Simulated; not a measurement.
Input

```yaml
crystal:
  lattice:
    - [2.6877530653, 0.0, 0.0]
    - [0.0, 2.6877530653, 0.0]
    - [0.0, 0.0, 2.6877530653]
  atoms:
    - { symbol: Pt, position: [0.0, 0.0, 0.0] }
hamiltonian:
  xc: pbesol
  pseudopotentials:
    kind: paw
    paw:
      Pt: "pseudopotentials/Pt.paw"
basis:
  ecutwfc: 420
  fft_grid_basis: typed
kpoints:
  mp_grid: { grid: [14, 14, 14], shift: [0, 0, 0] }
magnetization:
  spin_polarized: false
scf:
  occupations: { method: fermi_dirac, width: 0.1 }
  lower_state_search: "off"
output:
  stress: true
```

Terminal output

```
Warning: the record states the generating functional pbe (its physics header spells it `PBE`), which answers neither for hamiltonian.xc's functional nor for the pbesol family's — results may be inconsistent (PPs are generated against a specific XC)
Engine: dft, aarch64-unknown-linux-gnu
Pseudopotentials: kind: paw
Pseudopotential: Pt, paw, valence charge 18, recommended cutoff 420 eV (normal) 
Functional definition: PBEsol
  exchange = pbesol_x
  correlation = pbesol_c
Crystal: 1 atoms, lattice volume = 19.416 Å³
Basis set: ecut = 420 eV, 389 PW (Γ)
Bands: 13, of which v1, the nominal top of the filled ones, is band 9 counted from 1 (8 counted from 0)
Symmetry: 48 space group operations
Space group: Pm-3m (ITA 221), of the structure as read, at distance tolerance 2.7e-5 Å
k-points: 120 of 2744
Non-local potential: Pt, projectors of the file, l = 0: 3, l = 1: 2, l = 2: 2, l = 3: 1
PAW form: soft (Blöchl's): semilocal exchange-correlation on the pseudo side does not see the compensation charge
PAW frozen core: Pt, regenerated for the run's functional, and the local potential with it (the file was generated under x = pbe(κ = 0.804, μ = 0.2195149727645171), c = pbe(β = 0.06672455060314922))
PAW one-centre angular grid: Pt, 590 points (default); XC on 64 Gauss nodes
Initial density: superposition of atomic densities (neutral atoms: chi_scale 0, normalization atom), corrected by the library's trained network
Initial wavefunctions: pseudopotential atomic-orbital guess
Functional: x = pbesol(κ = 0.804, μ = 0.12345679012345678), c = pbesol(β = 0.046)
SCF iter   1: F=—  HF=-12383.162966 eV  |F-HF|=—  |Δ(HF+E_count)|=         —  Δρ=7.74e-3  dr2=1.41e-2  ethr=1.77e-3  ⟨swp⟩=4.8  Hψ=8178  notcnv=0
SCF iter   2: F=—  HF=-12383.159781 eV  |F-HF|=—  |Δ(HF+E_count)|=   3.18e-3  Δρ=3.05e-3  dr2=2.39e-3  ethr=7.81e-5  ⟨swp⟩=1.1  Hψ=2543  notcnv=0
SCF iter   3: F=—  HF=-12383.159281 eV  |F-HF|=—  |Δ(HF+E_count)|=   5.01e-4  Δρ=6.34e-4  dr2=5.48e-5  ethr=1.33e-5  ⟨swp⟩=2.2  Hψ=2040  notcnv=0
SCF iter   4: F=—  HF=-12383.159298 eV  |F-HF|=—  |Δ(HF+E_count)|=   1.73e-5  Δρ=5.49e-5  dr2=3.77e-7  ethr=3.05e-7  ⟨swp⟩=2.3  Hψ=2386  notcnv=0
iter 5 did not close the SCF: its close was put off for the readings that it lacked (scf_convergence_deferred on its scf_iter line)
SCF iter   5: F=-12383.159298 eV  HF=-12383.159298 eV  |F-HF|=6.73e-10  |Δ(HF+E_count)|=   2.09e-7  Δρ=3.33e-6  dr2=1.56e-9  ethr=2.09e-9  ⟨swp⟩=2.5  Hψ=2600  notcnv=0
SCF iter   6: F=-12383.159298 eV  HF=-12383.159298 eV  |F-HF|=0.00e0  |Δ(HF+E_count)|=  1.58e-10  Δρ=2.67e-7  dr2=5.95e-12  ethr=8.68e-12  ⟨swp⟩=1.6  Hψ=4680  notcnv=0
SCF 1 converged in 6 iterations: F = -12383.159298 eV  dr2 = 5.95e-12
SCF converged after 6 iterations
Free energy (F): -12383.159298 eV
Harris-Foulkes:  -12383.159298 eV  (|F-HF|=0.00e0)
Internal energy: -12383.104565 eV  (E = F + TS)
E sigma→0 (E₀):  -12383.131931 eV
Entropy (-TS):   -0.054733 eV (-54.733 meV/atom)
Fermi energy:    16.354800 eV
--- Per-component energies (eV) ---
  E_band       = -240.810440
  E_kinetic    = 634.836977
  E_local      = -1880.970279  (includes V_loc(G=0)·N_el)
  E_nonlocal   = 203.582670
  E_hartree    = 696.608512
  E_xc         = -258.345030
  E_vxc        = -299.743187  (∫ρ·V_xc dr)
  E_paw        = -9316.570082  (= ΣΔE_a)
  E_vpaw       = -291.733889  (= ΣTr[D̂ρ^β])
  E_aug_tail   = 0.000170  (compensation charges beyond the density's cutoff)
  E_ewald      = -2462.534484
  E_core_change = 0.286981  (= ΣΔE_core)
  E_smearing   = -0.054733  (= −TS)
  E_closure    = -0.000000  (closes the sum)
  Σ components = -12383.159298   (vs F -12383.159298, Δ=0.00e0)
--- Stress (GPa, compression-positive) ---
      -17.965090       0.000000       0.000000
       -0.000000     -17.965090       0.000000
        0.000000       0.000000     -17.965090
  P = ⅓ Tr σ = -17.9651 GPa (-179.651 kbar)
```

The PBEsol equation of state behind this needed 1 s on 2 threads (processor not recorded). The program was a development build.
